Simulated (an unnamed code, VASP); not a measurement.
**One calculation of ZnO, two programs**

```
Zn O
1.0
    -1.96874    1.96874    3.46549
     1.96874   -1.96874    3.46549
     1.96874    1.96874   -3.46549
Zn O
2 2
Direct
  0.00000 0.00000 0.00000
  0.50000 0.50000 0.00000
  0.27551 0.27551 0.00000
  0.72449 0.72449 0.00000
```

Alike in both runs: task relaxation of cell and atoms; functional PBE; k mesh 6 × 6 × 6; occupations gaussian, width 0.1 eV; no spin polarisation.

|  | VASP | unnamed code |
| --- | --- | --- |
| version | VASP 6.6.1 | unnamed code |
| potentials or method | VASP PAW PBE potentials, release 64 (Zn, O) | scalar-relativistic, plane waves, PAW |
| plane-wave cutoff (eV) | 600 | 420 |
| valence electrons in the cell | 36 | 36 |

The unnamed code gave:

```
gap on the k mesh at the Fermi level, each at its own relaxed structure (eV) : 1.34
relaxed volume (Å³/atom)                                                     : 28.21
relaxed cell length with the largest relative difference (Å)                 : 5.316
energy change over the relaxation (meV/atom)                                 : -698
```

What did VASP give for the same quantities?

gap on the k mesh at the Fermi level, each at its own relaxed structure (eV): 0.47; relaxed volume (Å³/atom): 20.57; relaxed cell length with the largest relative difference (Å): 4.886; energy change over the relaxation (meV/atom): -635.

One of these differences is far larger than is usual between the two programs; its cause wasn't traced.

Caveats: the volume moved by over 15 % (VASP).

Run times:

- unnamed code: 88 s of wall time on 1 thread of an Arm Neoverse V1, started by `dft run input.yaml --threads 1 --pin off --max-ram 2560MiB --backend cpu --events-out ev --progress --plain --runs-dir out`.

Each run was timed once on a host shared with other jobs, which can slow it. The unnamed code's time covers its whole relaxation, of 23 steps. The unnamed code was a development build. These times show the scale of the cost.
